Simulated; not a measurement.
## Is this BaTl₃B structure a true minimum?

Computed with DFT PBE, scalar-relativistic, plane waves, PAW. Plane waves to 420 eV, a k mesh through Γ of 8×8×8 on the computed 5-atom cell and Gaussian smearing (0.10 eV); no spin polarisation.

The cell below (5 atoms, Pm-3m (No. 221)) is relaxed within its symmetry. It is a trial structure, and others of BaTl₃B can lie lower.

```
Ba Tl B
1.0
     5.24926    0.00000    0.00000
     0.00000    5.24926    0.00000
     0.00000    0.00000    5.24926
Ba Tl B
1 3 1
Direct
  0.00000 0.00000 0.00000
  0.00000 0.50000 0.50000
  0.50000 0.00000 0.50000
  0.50000 0.50000 0.00000
  0.50000 0.50000 0.50000
```

For the test it was strained at random by about 1.5 %, the atoms were moved at random (σ = 0.10 Å), and all was relaxed without symmetry on a coarse k mesh of 4×4×4 with 0.1 eV smearing. The unmoved cell, run with the same settings, is the reference; its energy there differs by 51 meV/atom from that of the cell above, which cancels only where start and end are alike, and differences of a few meV/atom aren't resolved.

Spin–orbit coupling is left out.

(1) Is the structure stable against such a distortion?

Results:

(1) It doesn't return. The energy falls by 173 meV/atom on that mesh, the volume changes by -1.9 %, and the end has space group Pm (No. 6) at a loose tolerance.

Cost: 3 runs of about 5.2 core-minutes in all, on Arm Neoverse V2 (shared hosts).